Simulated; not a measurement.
All numbers below come from DFT PBE, scalar-relativistic, plane waves, PAW. All cells share a 420 eV cutoff and Γ-centred k meshes spaced at most about 0.3 Å⁻¹ (about 0.25 or finer for metals, 2π included). No spin polarisation.

Each guess is relaxed in cell and atoms at zero pressure, on a coarse mesh first where it starts far from rest and then on a converged one. The steps can't lower the symmetry of the start, but it can rise. Energies are static (0 K, no zero-point motion).

Two unrelaxed guesses for CaSi₃N₂:

A.

```yaml
crystal:
  lattice:
    - [2.32290, -4.99410, 0.00000]
    - [2.32290, 4.99410, 0.00000]
    - [0.00000, 0.00000, 3.64569]
  atoms:
    - { symbol: Ca, position: [0.00000, 0.00000, 0.00000] }
    - { symbol: Si, position: [0.50000, 0.50000, 0.00000] }
    - { symbol: Si, position: [0.85690, 0.14310, 0.50000] }
    - { symbol: Si, position: [0.14310, 0.85690, 0.50000] }
    - { symbol: N, position: [0.65950, 0.34050, 0.50000] }
    - { symbol: N, position: [0.34050, 0.65950, 0.50000] }
```

B.

```yaml
crystal:
  lattice:
    - [4.16291, 0.00000, 0.00000]
    - [0.00000, 4.16291, 0.00000]
    - [0.00000, 0.00000, 5.92830]
  atoms:
    - { symbol: Ca, position: [0.00000, 0.00000, 0.50000] }
    - { symbol: Si, position: [0.50000, 0.50000, 0.00000] }
    - { symbol: Si, position: [0.00000, 0.00000, 0.00000] }
    - { symbol: Si, position: [0.50000, 0.50000, 0.50000] }
    - { symbol: N, position: [0.00000, 0.50000, 0.26791] }
    - { symbol: N, position: [0.50000, 0.00000, 0.73209] }
```

Task: Do they relax into the same structure? If not, which is lower?

Result: No. A ends lower, by 0.58 eV/atom. A: Cmmm at 14.1 Å³/atom → Cmmm at 15.9 Å³/atom; B: P-4m2 at 17.1 Å³/atom → P-4m2 at 15.9 Å³/atom. The shortest distance is 1.75 Å (Si–N) in the end of A and 2.15 Å (Ca–N and Si–N) in the end of B. End of A. Conventional cell: a = 5.988 Å, b = 11.355 Å, c = 2.801 Å. Ca has 2 Ca at 2.80 Å, 6 Si at 2.99–3.09 Å and 8 N at 3.51 Å; around Si on a site of symmetry mmm lie 4 N at 1.83 Å, 2 Si at 2.80 Å and 2 Ca at 2.99 Å; N is surrounded by 3 Si at 1.75–1.83 Å, 1 N at 2.36 Å, 2 N at 2.80 Å, 4 Si at 3.30–3.38 Å and 4 Ca at 3.51 Å; 1 more site not described. End of B. Conventional cell: a = 3.912 Å, c = 6.229 Å. Ca is surrounded by 4 N at 2.15 Å, 4 Si at 2.77 Å and 2 Si at 3.11 Å; around Si on its first site lie 4 Si at 2.77 Å, 4 N at 2.95 Å and 2 Si at 3.11 Å; N has 2 Ca at 2.15 Å, 2 Si at 2.15 Å and 4 Si at 2.95 Å; 2 more sites not described.

Ends held by symmetry can be saddle points. Neither end is the lowest form computed: that has space group P-3m1 (No. 164) and lies 0.33 eV/atom below the better end. Even the lowest of the cells shown lies +0.11 eV/atom against the elements. A magnetic state wasn't ruled out in cells without spin, among them Cmmm, P-4m2.

Some candidate types were left out of the draw beforehand, so a known form may be missing.
